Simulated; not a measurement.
This guess for Hf3H is about to be relaxed.

```
Hf H
1.0
     3.14000    0.00000    0.00000
    -1.57000    2.71932    0.00000
     0.00000    0.00000   14.88000
Hf H
6 2
Direct
  0.33333 0.66667 0.08333
  0.66667 0.33333 0.25000
  0.66667 0.33333 0.91667
  0.33333 0.66667 0.75000
  0.33333 0.66667 0.41667
  0.66667 0.33333 0.58333
  0.33333 0.66667 0.20833
  0.66667 0.33333 0.79167
```

Theory: DFT PBE, scalar-relativistic, plane waves, PAW. Cutoff 420 eV, Gaussian smearing, Γ-centred meshes. Cell and atoms relax first on a coarse mesh, the cell is then made exact in the group found at 0.06 to 0.08 Å, and last on a converged mesh; the steps can't lower the symmetry of their start. No spin polarisation.

A guess keeps its type if space group and coordination stay and the shape of the cell changes little (axis ratios within about 15 %, angles within 6°); the volume may change.

**Question.** Will the relaxed cell still be of the starting type?

**Answer.** It keeps its type. The symmetry stays P-3m1 (No. 164). The volume per atom grows by 11.4 %, from 15.9 to 17.7 Å³. The shortest distance goes from 1.86 Å (Hf–H) to 2.03 Å (Hf–H). The ratio c/a of the conventional cell changes by a factor of 1.04. Counting neighbours within 15 % of an atom's shortest distance, the start has H 4, Hf 1/3/13 and the end H 4, Hf 1/3/13.

The last run used a 12×12×2 mesh (in the run's order of axes) for its 8-atom cell and Gaussian smearing of 0.10 eV. Spin–orbit coupling, which can matter for Hf, is left out. A structure relaxed within its symmetry needn't be a true minimum. Another cell of the same search, in P-3m1, lies 35 meV/atom lower, so this cell isn't the stable form at this level.

In counts of neighbours, a slash parts the counts of unlike sites.

Cost: 3 of the runs behind this (PBE cell relaxation; inputs of 8 atoms) took 46 s to 3.5 min of wall time each, on one thread of Intel Xeon at 2.7 GHz. Launch command: `dft run input.yaml --threads 1 --pin off --max-ram 2560MiB --backend cpu --events-out ev --progress --plain --runs-dir out`. The hosts were shared, and the program was a development build.
